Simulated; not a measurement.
A plane-wave DFT run (scalar-relativistic PAW potentials unless the input names others): input and command.

```yaml
crystal:
  lattice:
    - [2.08674216, -6.1871300464, 0.0]
    - [2.08674216, 6.1871300464, 0.0]
    - [0.0, 0.0, 4.8408479553]
  atoms:
    - { symbol: Ba, position: [0.8766403147, 0.1233596853, 0.75] }
    - { symbol: Ba, position: [0.1233596853, 0.8766403147, 0.25] }
    - { symbol: S, position: [0.6247993448, 0.3752006552, 0.75] }
    - { symbol: S, position: [0.3752006552, 0.6247993448, 0.25] }
basis:
  ecutwfc: 420
kpoints:
  mp_grid: { grid: [8, 8, 6] }
hamiltonian:
  xc: pbe
  hubbard: { sites: [{ species: Ba, l: p, u_eff: 20.0 }] }
scf:
  occupations: { method: gaussian, width: 0.02 }
  max_iter: 60
output:
  forces: true
  eigenvalues: true
  stress: true
```

```bash
dft run input.yaml --threads 1 --pin off --max-ram 2560MiB --backend cpu --events-out ev --progress --plain --runs-dir out
```

Abridged log:
```
Basis set: ecut = 420 eV, 2435 PW (Γ), exchange–correlation on 90×90×72 points (8 copies of the dense FFT grid, shifted against one another)
Bands: 20, of which v1, the nominal top of the filled ones, is band 16 counted from 1 (15 counted from 0)
Symmetry: 8 space group operations
k-points: 84 of 384
SCF iter   1: F=—  HF=-13699.116403 eV  |F-HF|=—  |Δ(HF+E_count)|=         —  Δρ=2.44e-2  dr2=1.43e0  ethr=3.10e-3  ⟨swp⟩=10.4  Hψ=11040  notcnv=0
SCF iter   2: F=—  HF=-13699.269841 eV  |F-HF|=—  |Δ(HF+E_count)|=   1.53e-1  Δρ=1.32e-2  dr2=3.44e-1  ethr=3.10e-3  ⟨swp⟩=2.1  Hψ=3339  notcnv=0
SCF iter   3: F=—  HF=-13699.514015 eV  |F-HF|=—  |Δ(HF+E_count)|=   2.44e-1  Δρ=3.98e-3  dr2=3.42e-2  ethr=1.08e-3  ⟨swp⟩=3.0  Hψ=3418  notcnv=0
SCF iter   4: F=—  HF=-13699.539261 eV  |F-HF|=—  |Δ(HF+E_count)|=   2.52e-2  Δρ=1.03e-3  dr2=1.84e-3  ethr=1.07e-4  ⟨swp⟩=3.2  Hψ=3131  notcnv=0
SCF iter   5: F=—  HF=-13699.544237 eV  |F-HF|=—  |Δ(HF+E_count)|=   4.98e-3  Δρ=1.47e-4  dr2=3.97e-5  ethr=5.74e-6  ⟨swp⟩=3.0  Hψ=3514  notcnv=0
SCF iter   6: F=—  HF=-13699.544420 eV  |F-HF|=—  |Δ(HF+E_count)|=   1.83e-4  Δρ=4.00e-5  dr2=2.75e-6  ethr=1.24e-7  ⟨swp⟩=2.4  Hψ=3177  notcnv=0
SCF iter   7: F=—  HF=-13699.544426 eV  |F-HF|=—  |Δ(HF+E_count)|=   6.41e-6  Δρ=1.18e-5  dr2=3.78e-7  ethr=8.58e-9  ⟨swp⟩=2.0  Hψ=2878  notcnv=0
SCF iter   8: F=-13699.544427 eV  HF=-13699.544427 eV  |F-HF|=1.19e-8  |Δ(HF+E_count)|=   6.95e-7  Δρ=2.73e-6  dr2=1.12e-8  ethr=3.13e-10  ⟨swp⟩=7.4  Hψ=9702  notcnv=0
SCF 1 converged in 8 iterations: F = -13699.544427 eV  dr2 = 1.12e-8
SCF converged after 8 iterations
Free energy (F): -13699.544427 eV
Harris-Foulkes:  -13699.544427 eV  (|F-HF|=1.19e-8)
Internal energy: -13699.544427 eV  (E = F + TS)
E sigma→0 (E₀):  -13699.544427 eV
Fermi energy:    8.175843 eV
--- Forces (eV/Å), atoms counted from 1 ---
  atom   1  Ba     0.00000000     0.42750620     0.00000000
  atom   2  Ba     0.00000000    -0.42750620     0.00000000
  atom   3  S      0.00000000    -0.15049361     0.00000000
  atom   4  S      0.00000000     0.15049361     0.00000000
--- Stress (GPa, compression-positive) ---
        6.058103       0.000000       0.000000
        0.000000       6.953851       0.000000
        0.000000       0.000000       5.471916
  P = ⅓ Tr σ = 6.1613 GPa (61.613 kbar)
Occupation matrices written to <dir>
```

Q: What should be changed?

A: The fault is an enormous or negative U (hamiltonian.hubbard: not typed → {"sites": [{"species": "Ba", "l": "p", "u_eff": 20.0}]}, the first being the value of the sound run). Setting it back cures it. The run converged all the same, with an energy at zero smearing 2.9 eV/atom above the reference's (the Hamiltonian itself differs), pressure 6.16 GPa, largest force 0.428 eV/Å, gap on the mesh 1.49 eV, so convergence alone doesn't show that an input is right. A reference run on usual settings, whose relaxation ended at this geometry, converged, and the end of its own relaxation has pressure 0.00 GPa, largest force 0.000 eV/Å, gap on the mesh 2.09 eV.

Time: 14 s on 1 thread of Arm Neoverse V2 (shared host), peak memory 0.63 GiB.